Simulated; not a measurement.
All numbers below come from an electronic-structure code, DFT PBE, scalar-relativistic, plane waves, PAW. Cutoff 420 eV, Γ-centred meshes of about 0.25 Å⁻¹ or finer for metals and 0.3 Å⁻¹ for insulators (2π included), Gaussian smearing. No spin polarisation.

Relaxed structures of Zn5Ge2O, with energies over the first row. Coordination counts Ge or Zn atoms around O (for each partner element, those within 1.25 times its shortest distance or 1.15 times the sum of covalent radii, where it is the nearest in units of that sum or under 1.3).

```csv
#,form,sites,V (Å³/atom),coordination,ΔE (meV/atom)
1,C2,"Zn 2b, 2a, 2b, 4c; Ge 4c; O 2a",18.1,O 3,0
2,P4/mmm,"Zn 4j, 1b; Ge 2e; O 1a",16.5,O 6,75
3,P4/mmm,"Zn 2h, 1b, 1c, 1d; Ge 2g; O 1a",17.4,O 2,152
```

A further structure, relaxed alike:

```
Zn Ge O
1.0
     3.04828    0.00000    0.00000
    -1.52414    2.63989    0.00000
     0.00000    0.00000   15.31437
Zn Ge O
5 2 1
Cartesian
  1.5241 0.8800 14.0264
  0.0000 1.7599 1.2879
  0.0000 1.7599 5.6415
  1.5241 0.8800 9.6729
  0.0000 0.0000 7.6572
  1.5241 0.8800 3.4303
  0.0000 1.7599 11.8840
  0.0000 0.0000 0.0000
```

**Question.** Where does it fall in the ranking, and at what energy?

**Answer.** It is the lowest, 21 meV/atom below row 1, with space group P-3m1 (No. 164) and 15.4 Å³/atom. Counting Ge or Zn atoms around O, this cell has O 6 and row 1 has O 3. Zn on a site of symmetry 3m has 3 O at 2.18 Å and 3 Ge at 2.77 Å; around Zn on a second site of symmetry 3m lie 3 Zn at 2.68 Å, 3 Ge at 2.83 Å and 6 Zn at 3.05 Å; Ge is surrounded by 6 Zn at 2.77–2.83 Å and 6 Ge at 3.05 Å; around O lie 6 Zn at 2.18 Å; 1 more site not described.

For metals, differences of a few meV/atom aren't resolved. Cells relaxed within their symmetry can be saddle points. Some candidate types were left out of the draw beforehand, so a known form may be missing.

Wall-clock times, where recorded: PBE cell relaxation (4 runs, 8 atoms), 3.2 to 5.7 min each on 1 to 4 threads; PBE phonon run, 6.1 min on 3 threads. They ran on Arm Neoverse V2. Launch command of the longest: `dft run input.yaml --threads 3 --pin off --max-ram 7680MiB --backend cpu --events-out ev --progress --plain --runs-dir out`. This isn't a like-for-like benchmark. The hosts were shared, and the program was a development build.
